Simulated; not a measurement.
## Is this Al2GaN3 stable against decomposition?

Method: DFT PBE, scalar-relativistic, plane waves, PAW. Settings: cutoff 420 eV, Γ-centred meshes spaced at most about 0.3 Å⁻¹ (2π included), Gaussian smearing. No spin polarisation.

The zero of energy is the elements' standard structures at the same level (N₂ as a molecule); no fitted shifts are applied.

Temperature and zero-point effects are left out.

The competitors are the elements and 8 reference phases of this chemical system (from databases or known types: Al2GaN3, Al3Ga, Al3GaN4, AlGa3, AlGa3N4, AlGaN2, AlN, GaN), relaxed at the same level; other known phases may be missing.

The candidate was reached from: Al and Ga ordered on zinc blende sites.

```
Al Ga N
1.0
     3.14762    0.00000    0.00000
    -1.57381    2.72592    0.00000
     0.00000    0.00000    7.71144
Al Ga N
2 1 3
Cartesian
  0.0000 0.0000 0.0189
  1.5738 0.9086 2.5481
  0.0000 1.8173 5.1441
  0.0000 1.8173 7.1218
  1.5738 0.9086 4.4453
  0.0000 0.0000 1.9282
```

Question: Where does it stand against these competitors?

Answer: Not stable. Its formation energy is -1.038 eV/atom. The lowest competing mixture at this composition is this:

```tsv
phase	space group	source	share of atoms	ΔE_f (eV/atom)
AlN	P6_3mc (No. 186)	COD	0.6667	-1.368
GaN	P6_3mc (No. 186)	Materials Project	0.3333	-0.443
```

The mixture lies at -1.060 eV/atom, and the candidate lies 22 meV/atom above it. The candidate matches no cell in the subsets of the Crystallography Open Database and the Materials Project at hand. That margin is within the range where metastable phases are often made. Whether it is a true minimum wasn't tested by phonons.
